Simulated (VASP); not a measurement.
# P₂: self-consistent run

P₂, molecule in box, 2 atoms in the cell. PBEsol; PAW potentials P (PBE set).

The cell is changed on purpose: last atom moved by 0.05 Å along z.

What the run is for: forces.

## Input

INCAR:
```
SYSTEM = P
  ADDGRID = .FALSE.
  ALGO = Normal
  EDIFF = 1E-8
  EFERMI = MIDGAP
  ENCUT = 580
  GGA = PS
  GGA_COMPAT = .FALSE.
  ISIF = 0
  ISMEAR = 0
  LASPH = .TRUE.
  LCHARG = .FALSE.
  LREAL = .FALSE.
  LWAVE = .FALSE.
  NBANDS = 25
  NELM = 120
  NELMDL = -8
  PREC = Accurate
  SIGMA = 0.03
```

KPOINTS:
```
k-points
0
Gamma
  1 1 1
```

POSCAR:
```
P
1.0
    9.0000000000      0.0000000000      0.0000000000
    0.0000000000      9.0000000000      0.0000000000
    0.0000000000      0.0000000000     11.0000000000
P
2
Direct
    0.5014444400      0.5023333300      0.4170272700
    0.5014444400      0.5023333300      0.5937000000
```

Commands:
```
cat potpaw_PBE.64/P/POTCAR > POTCAR
mpirun -np 1 vasp_gam > vasp.out
```

## Result

- Gap on the mesh (eV): 3.456
- Fermi level (eV): -4.802

Levels at the zone centre (eV from the valence top there):

| 1 | 2 | 3 |
|---|---|---|
| 0.000 | 0.000 | 3.456 |

The largest force is 1.488 eV/A.

VASP 6.6.1 took 110 s on 1 core (Intel Xeon Platinum 8488C (Sapphire Rapids)), a shared host.
